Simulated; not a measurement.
# A strain series on Li2S (antifluorite): xy shear, engineering strain (angle)

Li2S built on the antifluorite prototype, relaxed with r2SCAN, then strained (xy shear, engineering strain (angle); angles, axes as in the cell below) with the atoms relaxed again within the symmetry that is left. The symmetry is Fm-3m (No. 225, cubic); conventional cell a = 5.691 Å, 15.36 Å³ an atom. S is surrounded by 8 Li at 2.46 Å; Li is surrounded by 4 S at 2.46 Å. The values are computed, spin-unpolarised, and not measurements.

```xyz
3
Lattice="0.0000 2.8453 2.8453 2.8453 0.0000 2.8453 2.8453 2.8453 0.0000" Properties=species:S:1:pos:R:3 pbc="T T T"
S     0.0000    0.0000    0.0000
Li    1.4226    1.4226    1.4226
Li    4.2679    4.2679    4.2679
```

Gaps are the least over each mesh (PBE 8×8×8, r2SCAN 8×8×8, HSE06 6×6×6 when unstrained) and the special points, which keep their unstrained names; stress is the change from the unstrained cell, compression positive.

```tsv
strain (%)	gap, PBE (eV)	gap, r2SCAN (eV)	gap, HSE06 (eV)	edges, HSE06	xy stress, r2SCAN (GPa)	energy rise, r2SCAN (meV/atom)
0.0	3.389	3.874	4.335	Γ → X	0.00	0.0
+0.85	3.374	3.858	4.320	Γ → X	-0.31	0.1
+5.0	3.277	3.756	4.223	Γ → X	-1.80	4.3
```

Q: Estimate the row for a strain of -5.31 %.

A:
```tsv
strain (%)	gap, PBE (eV)	gap, r2SCAN (eV)	gap, HSE06 (eV)	edges, HSE06	xy stress, r2SCAN (GPa)	energy rise, r2SCAN (meV/atom)
-5.31	3.269	3.748	4.215	Γ → X	+1.91	4.9
```

The meshes of the hybrids are coarse, so their gaps aren't converged to the digits shown.

Wall-clock times with 3 atoms in the input: PBE single point (4 runs), 0.82 to 5.1 s each; r2SCAN single point (4 runs), 1.8 to 8.1 s each; HSE06 single point (4 runs), 22 s to 2.5 min each. They ran on 2 to 4 threads of Arm Neoverse V1 or Arm Neoverse V2 (where recorded). Each time covers all that its run computed. Some hosts were shared with other jobs. The program was a development build.
